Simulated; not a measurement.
## NaTe: input and output

input.yaml

```yaml
crystal:
  lattice:
    - [0.0, 3.029482, 3.029482]
    - [3.029482, 0.0, 3.029482]
    - [3.029482, 3.029482, 0.0]
  atoms:
    - { symbol: Na, position: [0.0, 0.0, 0.0] }
    - { symbol: Te, position: [0.25, 0.25, 0.25] }
  symmetry: { tolerance: 0.0003 }
kpoints:
  mp_grid: { grid: [10, 10, 10], shift: [0, 0, 0] }
  band_path:
    path:
      - [0.0, 0.0, 0.0]
      - [-0.5, -0.5, 0.0]
      - [-0.375, -0.375, 0.25]
      - [-0.375, 0.0, 0.375]
      - [0.0, 0.0, 0.0]
      - [0.0, 0.0, 0.5]
      - [-0.5, -0.25, 0.25]
      - [-0.5, -0.5, 0.0]
    npoints: 8
magnetization:
  spin_polarized: false
scf:
  occupations: { method: fermi_dirac, width: 0.0749 }
  lower_state_search: "off"
  max_iter: 200
hamiltonian:
  pseudopotentials: { kind: paw }
  xc: pbe
basis:
  ecutwfc: 420
  fft_grid_basis: typed
output:
  forces: true
  stress: true
  eigenvalues: true
  bader: true
  populations: true
  elf: true
  write_potential: true
  volumetric_format: npy
  dos:
    e_range: [-12, 8]
    de: 0.05
    projected: { site_lists: { Na: [Na], Te: [Te] } }
checkpoint:
  read: saved_state
```

The saved state is an earlier solution for the same cell, perhaps on another mesh. 

Parts of the output:

```
SCF iter   1: F=—  Δρ=5.31e-4  dr2=1.56e-4
SCF iter   2: F=—  Δρ=2.87e-4  dr2=3.44e-5
SCF iter   3: F=—  Δρ=1.35e-4  dr2=7.63e-6
SCF iter   4: F=—  Δρ=5.31e-5  dr2=1.59e-6
SCF iter   5: F=—  Δρ=1.45e-5  dr2=1.38e-7
SCF iter   6: F=-8465.6602 eV  Δρ=4.23e-6  dr2=6.99e-9
Free energy (F): -8465.6602 eV
Harris-Foulkes:  -8465.6602 eV  (|F-HF|=7.73e-10)
Internal energy: -8465.6065 eV  (E = F + TS)
E sigma→0 (E₀):  -8465.6334 eV
Entropy (-TS):   -0.0537 eV (-26.851 meV/atom)
Fermi energy:    5.3691 eV
--- Per-component energies (eV) ---
  E_band       = -483.6703
  E_kinetic    = 305.4582
  E_local      = -2733.8102  (includes V_loc(G=0)·N_el)
  E_nonlocal   = -193.3766
  E_hartree    = 1356.6238
  E_xc         = -164.6265
  E_vxc        = -156.0073  (∫ρ·V_xc dr)
  E_paw        = -4925.4004  (= ΣΔE_a)
  E_vpaw       = -419.1847  (= ΣTr[D̂ρ^β])
  E_aug_tail   = -0.0002  (compensation charges beyond the density's cutoff)
  E_ewald      = -2110.4745
  E_smearing   = -0.0537  (= −TS)
--- Stress (GPa, compression-positive) ---
       15.0009       0.0000       0.0000
        0.0000      15.0009       0.0000
        0.0000       0.0000      15.0009
  P = ⅓ Tr σ = 15.0009 GPa (150.009 kbar)
--- Löwdin populations: 2 sites ---
  site symbol       q [e]
     0     Na      8.4284
     1     Te     16.5343
  spilling = 0.0015 (of n_electrons = 25.0000)
--- Bader charges: 2 sites ---
  site symbol  charge [e]  shift [e]
     0     Na      0.7309     0.0007
     1     Te     -0.7309     0.0007
```

Origin: a known structure type with other elements, at an estimated volume, so it need not be a known compound. Caveats: many states at the Fermi level without spin polarisation, so a magnetic state may lie lower; atoms or cell far from equilibrium.

Cost: the run behind this (2 atoms in its input) took 15 s of wall time on one thread (processor not recorded). The program was a development build.
